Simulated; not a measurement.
All numbers below come from DFT PBE, scalar-relativistic, plane waves, PAW. All cells share a 420 eV cutoff and Γ-centred k meshes spaced about 0.3 Å⁻¹ or finer (0.25 for metals, 2π included). No spin polarisation in the final relaxations.

All energies are static (0 K, no zero-point motion). All come from trial cells, and lower structures may exist.

Task: These unrelaxed guesses for BaTlN are each relaxed within their symmetry. Order them by the energy at which they end, lowest first.
A.

```xyz
6
Lattice="5.5487 0.0000 0.0000 0.0000 4.7467 0.0000 0.0000 0.0000 6.7350" Properties=species:S:1:pos:R:3 pbc="T T T"
Ba    1.3872    2.3734    4.7636
Ba    4.1616    2.3734    1.9713
Tl    1.3872    0.0000    1.9969
Tl    4.1616    0.0000    4.7380
N     0.0000    0.0000    0.0000
N     2.7744    0.0000    0.0000
```

B.

```xyz
6
Lattice="4.0907 0.0000 0.0000 0.0000 4.0907 0.0000 0.0000 0.0000 8.6603" Properties=species:S:1:pos:R:3 pbc="T T T"
Ba    0.0000    2.0453    5.6318
Ba    2.0453    0.0000    3.0285
Tl    0.0000    2.0453    0.7266
Tl    2.0453    0.0000    7.9337
N     0.0000    2.0453    2.8579
N     2.0453    0.0000    5.8024
```

C.

```xyz
6
Lattice="3.9763 0.0000 0.0000 0.0000 3.9763 0.0000 0.0000 0.0000 8.8743" Properties=species:S:1:pos:R:3 pbc="T T T"
Ba    0.0000    0.0000    0.0000
Ba    1.9882    1.9882    0.0000
Tl    0.0000    1.9882    5.5021
Tl    1.9882    0.0000    3.3722
N     0.0000    1.9882    2.3339
N     1.9882    0.0000    6.5404
```

Result: B (ends in P4/nmm, 0 meV/atom), A (ends in Pmma, 47 meV/atom), C (ends in P4/nmm, 84 meV/atom).

These runs have no spin–orbit coupling, which can matter for Tl. Cells relaxed within their symmetry can be saddle points. Some candidate types were left out of the draw beforehand, so a known form may be missing.

Run times: 6 of the runs behind this (PBE cell relaxation; inputs of 6 atoms) took 9.9 to 83 s of wall time each (median 40 s), on one thread of Intel Xeon 6975P-C (Granite Rapids). Launch command: `dft run input.yaml --threads 1 --pin off --max-ram 2560MiB --backend cpu --events-out ev --progress --plain --runs-dir out`. The hosts were shared, and the program was a development build.
